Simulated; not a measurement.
**Rb₂Si₃SnO₉ — Rb-85 nuclear quadrupole resonance**

Cell: a refined structure from the COD whose atoms were relaxed with PBE, the cell held.

Space group P6_3/m (No. 176); a = 6.9430, c = 10.0400 Å, γ = 120.00°.

```
site  Wyckoff  site symmetry       x       y       z
  Rb       4f            3..  0.3333  0.6667  0.0579
  Si       6h            m..  0.3828  0.2519  0.2500
  Sn       2b           -3..  0.0000  0.0000  0.0000
 O13       6h            m..  0.4882  0.0848  0.2500
 O19      12i              1  0.2551  0.2337  0.1131
```

One atom of each set is listed.

Computed with an electronic-structure code: DFT, PBE, plane waves and PAW, with spin–orbit coupling, 420 eV cutoff, Γ-centred 4×4×3 k-points, Fermi–Dirac smearing 0.02 eV.

Rb-85: I = 5/2, Q = 276.0 mb (year-2017 value). Static lattice, zero field.

(1) Predict the zero-field Rb-85 lines of each site.

(2) And for Rb-87 (I = 3/2, Q = 133.5 mb) on Rb?

## Answers

(1) For I = 5/2 and η = 0 the lines are 3|C_Q|/20 and twice that; η pulls their ratio below 2.

| site | atoms | V_zz (10²¹ V/m²) | C_Q (MHz) | η | line frequencies (MHz) |
| --- | --- | --- | --- | --- | --- |
| Rb | 4 | 7.83 | 52.3 | 0.00 | 7.84, 15.7 |

(2) C_Q scales with Q to 25.3 MHz, with lines at 12.6 MHz.

An axis of threefold or higher order runs through Rb, so V_zz lies along it and η is zero.

At this cell the principal stresses reach 5 GPa in size with PBE, which can matter for small gradients.

Hardware: 1 thread of Arm Neoverse V2 (aarch64; 8 cores open to the job, memory cap 3.0 GiB, no GPU), a shared host with a load of 0.4 a core. Wall time 8.6 min, CPU time 8.6 min, peak memory 2.3 GiB.
